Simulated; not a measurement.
A run of the program:

Contents of input.yaml:

```yaml
crystal:
  lattice:
    - [3.35489, 0.0, 0.0]
    - [-1.67744, 2.90542, 0.0]
    - [0.0, 0.0, 3.05272]
  atoms:
    - { symbol: "Y", position: [0.66667, 0.33333, 0.0] }
    - { symbol: "N", position: [0.33333, 0.66667, 0.5] }
kpoints:
  mp_grid: { grid: [5, 5, 5] }
scf:
  occupations: { method: fermi_dirac, width: 0.03 }
hamiltonian:
  xc: pbe
  pseudopotentials: { kind: all_electron, lapw: { basis_error: 0.002 } }
output:
  forces: true
  stress: true
  eigenvalues: true
```

Potentials or basis: all-electron LAPW, scalar-relativistic.

Run with:

```sh
$ dft run input.yaml --threads 1 --pin off --max-ram 3072MiB --backend cpu --events-out ev --progress --plain --runs-dir out
```

Hardware: 1 thread of Arm Neoverse V2, with other jobs on the host.

Problem. How long does it take, and how much memory?

Solution. It took 4.1 s on 1 thread of Arm Neoverse V2, on a shared host, peak memory 0.21 GiB. Counts: scf iterations 9, plane waves 217, k points 15, bands 22.
